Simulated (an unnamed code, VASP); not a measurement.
**GaN in VASP and in the unnamed code**

```
CELL_PARAMETERS angstrom
0.00000 2.24440 2.24440
2.24440 0.00000 2.24440
2.24440 2.24440 0.00000
ATOMIC_POSITIONS crystal
Ga 0.00000 0.00000 0.00000
N 0.25000 0.25000 0.25000
```

The cell was built by a generator and needn't be a form met in nature.

Alike in both runs: functional r2SCAN; dispersion rVV10; k mesh 10 × 10 × 10; occupations gaussian, width 0.02 eV; no spin polarisation.

The unnamed code relaxed the structure, and its values are those at the end. VASP's run is a single point on that final structure, the one shown.

```csv
,VASP,unnamed code
version,VASP 6.6.1,unnamed code
potentials or method,"VASP PAW PBE potentials, release 64 (Ga_d, N)","scalar-relativistic, plane waves, PAW"
plane-wave cutoff (eV),520,500
valence electrons in the cell,18,18
```

|  | VASP | unnamed code | unnamed code less VASP |
| --- | --- | --- | --- |
| gap on the k mesh at the Fermi level (eV) | 2.17 | 2.17 | +0.007 |
| least direct gap on the mesh (eV) | 2.17 | 2.17 | +0.007 |
| pressure (GPa) | 1.2 | 0.0 | -1.17 |

Caveats: the PAW data sets were made with another functional, which shifts forces and pressure a little (VASP). r2SCAN opens gaps a little over a GGA but as a rule still falls short of measured ones.

Cost of the runs:

|  | VASP | unnamed code |
| --- | --- | --- |
| wall time | not given | 7.8 s |
| run on | 1 core | 2 threads |
| processor | Intel Xeon Platinum 8488C (Sapphire Rapids) | AMD EPYC 7R13 (Zen 3) |
| launch command | `mpirun -np 1 vasp_std > vasp.out` | `dft run input.yaml --threads 2 --pin off --max-ram 32768MiB --backend cpu --events-out ev --progress --plain --runs-dir out` |

Each run was timed once on a host shared with other jobs, which can slow it. The unnamed code's time covers its whole relaxation, of 4 steps. The unnamed code was a development build.
